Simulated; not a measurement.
Method: DFT PBE, scalar-relativistic, plane waves, PAW. All cells share a 420 eV cutoff and Γ-centred k meshes spaced about 0.3 Å⁻¹ or finer (0.25 for metals, 2π included). No spin polarisation.

These are static total energies at zero pressure.

Two relaxed structures of Ag2WS4:

A.

Space group I-42m (No. 121). a = 5.934 Å, b = 5.934 Å, c = 10.593 Å, α = 90.00°, β = 90.00°, γ = 90.00°
```csv
atom,site,symmetry,x,y,z
Ag,4d,-4..,0.5000,0.0000,0.2500
W,2a,-42m,0.0000,0.0000,0.0000
S,8i,..m,0.7792,0.2208,0.1154
```

B.

Space group P-42m (No. 111). a = 5.765 Å, b = 5.765 Å, c = 5.480 Å, α = 90.00°, β = 90.00°, γ = 90.00°
```csv
atom,site,symmetry,x,y,z
Ag,2f,222.,0.0000,0.5000,0.5000
W,1a,-42m,0.0000,0.0000,0.0000
S,4n,..m,0.7708,0.7708,0.2189
```

Problem. Which would you expect to be lower, and how large is the difference?

Solution. A is lower, by 25 meV/atom. A has space group I-42m (No. 121), 26.6 Å³/atom and a gap of 0.36 eV on its mesh; B has space group P-42m (No. 111), 26.0 Å³/atom and a gap of 0.22 eV. In A, Ag is surrounded by 4 S at 2.55 Å; W has 4 S at 2.22 Å; around S lie 1 W at 2.22 Å and 2 Ag at 2.55 Å. In B, around Ag lie 4 S at 2.56 Å; W has 4 S at 2.22 Å; S has 1 W at 2.22 Å and 2 Ag at 2.56 Å. Both come from trial cells of a structure search.

These runs have no spin–orbit coupling, which can matter for W. Kohn–Sham gaps at this level usually fall short of measured ones. Small gaps are read on the mesh alone, and bands can cross between its points. With atoms moved at random, A and B came back.

Cost: of two of the runs behind this (PBE cell relaxation; inputs of 7 atoms), the shorter took 2.5 min of wall time and the longer 6.3 min, on one thread of Intel Xeon Platinum 8259CL (Skylake/Cascade Lake). Launch command: `dft run input.yaml --threads 1 --pin off --max-ram 2560MiB --backend cpu --events-out ev --progress --plain --runs-dir out`. The hosts were shared with other jobs. The program was a development build.
